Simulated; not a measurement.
# LuSb (zincblende): other levels of theory at one geometry

An exercise on one series of results from a longer session: the logs are not shown, and one member is left open.

Computed with an electronic-structure code (DFT at several levels, plane waves, PAW, unless a step's input says otherwise).

1 further run of the same task is left out (it didn't finish).

## Starting point

It takes space group F-43m (No. 216, cubic). The conventional cell has a = 6.843 Å, b = 6.843 Å, c = 6.843 Å, α = 90.00°, β = 90.00°, γ = 90.00°. Lu (site symmetry -43m) is surrounded by 4 Sb at 2.96 Å. Sb (site symmetry -43m) is surrounded by 4 Lu at 2.96 Å.

Coordinates:

```xyz
2
Lattice="0.0000 3.4215 3.4215 3.4215 0.0000 3.4215 3.4215 3.4215 0.0000" Properties=species:S:1:pos:R:3 pbc="T T T"
Lu    0.0000    0.0000    0.0000
Sb    1.7107    1.7107    1.7107
```

An earlier run at PBE left this cell at 40.054 Å³/atom and 0.00 GPa (10×10×10 mesh), gap on the mesh 1.57 eV.

Levels to run: PBE+SOC; r²SCAN; PBEsol; LDA; HSE06. Hardware: 2 threads of Arm Neoverse V2, shared host.

The first run:

Input file input.yaml:

```yaml
crystal:
  lattice:
    - [0.0, 3.4214881475, 3.4214881475]
    - [3.4214881475, 0.0, 3.4214881475]
    - [3.4214881475, 3.4214881475, 0.0]
  atoms:
    - { symbol: Lu, position: [0.0, 0.0, 0.0] }
    - { symbol: Sb, position: [0.25, 0.25, 0.25] }
basis:
  ecutwfc: 420
  ecutrho_ratio: 4
kpoints:
  mp_grid: { grid: [10, 10, 10] }
hamiltonian:
  xc: pbe
scf:
  occupations: { method: gaussian, width: 0.05 }
output:
  forces: true
  stress: true
  eigenvalues: true
  populations: true
  hubbard: { sites: [{ species: Lu, l: f }] }
  dos: { projected: true, de: 0.02 }
  write_density: true
  write_potential: true
  elf: true
  volumetric_format: npy
magnetization:
  noncollinear: true
  spin_orbit: true
```

Launch:

```
> dft run input.yaml --threads 2 --pin off --max-ram 2662MiB --backend cpu --events-out ev --progress --plain --runs-dir out
```

Steps of the session up to this table: PBE+SOC; r²SCAN; PBEsol; LDA; HSE06.

One of the session's tables, all rows but one given; the rest of the session is left out.

| level | gap on the mesh (eV) | pressure (GPa) |
| --- | --- | --- |
| PBE | 1.57 | 0.0 |
| LDA | 1.48 | -3.0 |
| PBEsol | 1.51 | -1.7 |
| PBE+SOC | 1.53 | -0.1 |
| r²SCAN | 1.87 | -0.7 |
| HSE06 | ? | ? |

Q: Estimate the row for HSE06 from the others.

The run gave: gap on the mesh (eV): 2.24; pressure (GPa): -0.1. In the column «gap on the mesh (eV)» it is the highest.

The pressure runs from -3.0 GPa (LDA) to 0.0 GPa (PBE); a negative pressure means that level wants a smaller cell, a positive one a larger cell. The gap is widest with HSE06 (2.24 eV) and narrowest with LDA (1.48 eV). Total energies of different levels have different zeros and can't be compared.

To keep in mind: Warnings in the runs' records: stress scf threshold loose, stress exchange threshold loose.

Wall-clock times with 2 atoms in the input: PBEsol single point, 5.9 s; LDA single point, 6 s; r2SCAN single point, 14 s; HSE06 single point, 21 s; PBE single point, 31 s; PBE single point with spin-orbit coupling, 40 s. They ran on 2 threads of Arm Neoverse V2. The times give a sense of scale, and aren't a controlled comparison. The machines were shared, so the times are rough. The program was a development build.
